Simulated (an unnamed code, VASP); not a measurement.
# One calculation of HfS2, two programs

```
Hf S
1.0
     3.65272    0.00000    0.00000
    -1.82636    3.16335    0.00000
     0.00000    0.00000   23.99473
Hf S
1 2
Direct
  0.66667 0.33333 0.53509
  0.00000 0.00000 0.59574
  0.33333 0.66667 0.47443
```

Alike in both runs: task single point; functional PBE; dispersion D3(BJ); k mesh 9 × 9 × 1; occupations gaussian, width 0.05 eV; no spin polarisation.

```csv
,VASP,unnamed code
version,VASP 6.6.1,unnamed code
potentials or method,"VASP PAW PBE potentials, release 64 (Hf_pv, S)","scalar-relativistic, plane waves, PAW"
plane-wave cutoff (eV),520,420
valence electrons in the cell,22,38
```

The unnamed code gave:

* gap on the k mesh at the Fermi level (eV): 1.30
* least direct gap on the mesh (eV): 2.07
* rms of the force components (eV/Å): 0.086

Problem. Estimate VASP's values.

Solution. gap on the k mesh at the Fermi level (eV): 1.32; least direct gap on the mesh (eV): 2.09; rms of the force components (eV/Å): 0.117.

Atom by atom the forces differ by 0.031 eV/Å (rms over components). The two sets of potentials don't hold the same shells in valence.

Caveats: spin-orbit coupling is left out, which moves the levels of the heavy elements.
